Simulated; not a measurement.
WO₂, a known structure type with other elements, at an estimated volume

```
W O
1.0
     4.65745    0.00000    0.00000
     0.00000    4.65745    0.00000
     0.00000    0.00000    3.06158
W O
2 4
Cartesian
  0.0000 0.0000 0.0000
  2.3287 2.3287 1.5308
  1.4159 1.4159 0.0000
  3.2416 3.2416 0.0000
  3.7446 0.9129 1.5308
  0.9129 3.7446 1.5308
```

Level: PBE, with U_eff = 2.67 eV on W d (all-electron-ortho-atomic projectors), spin-orbit coupling; 420 eV; 4×4×6 Γ-centred mesh; gaussian occupations (width 0.0242 eV); the program, fixed geometry.

The state carries no moments; the state need not be the lowest.

**Question.** Which atom feels the largest force, and which way?

**Answer.** The largest is on O3 (and as large on other atoms): 1.63 eV/Å, components (-1.16, -1.16, 0.00). It makes 0° with the line to a nearest neighbour, W1 at 2.00 Å, pointing towards it.

**Question.** Is the cell too large or too small?

**Answer.** The pressure is 16.2 GPa (compression positive), so with the atoms held at these fractions the cell would first expand; the forces are large, so a full relaxation may end otherwise. The principal stresses 12.7, 18.0, 18.0 GPa differ, so its shape would change too.

**Question.** Metal or insulator?

**Answer.** It is a metal, with about 2.1 states/eV a cell as the mean within 0.25 eV of the Fermi level, mostly W d (80 %) and O p (17 %).

**Question.** Give the Bader charges.

**Answer.** Bader charges in e: W +2.42, O -1.21. In the mean W gives up most and O takes most.

Origin: a known structure type with other elements, at an estimated volume, so it need not be a known compound. Caveats: started without moments under time reversal, so no moment could form; the k mesh is coarse if the cell is a metal; atoms or cell far from equilibrium.

The run behind this (6 atoms in its input) took 2.9 min of wall time on 2 threads (processor not recorded). The program was a development build.
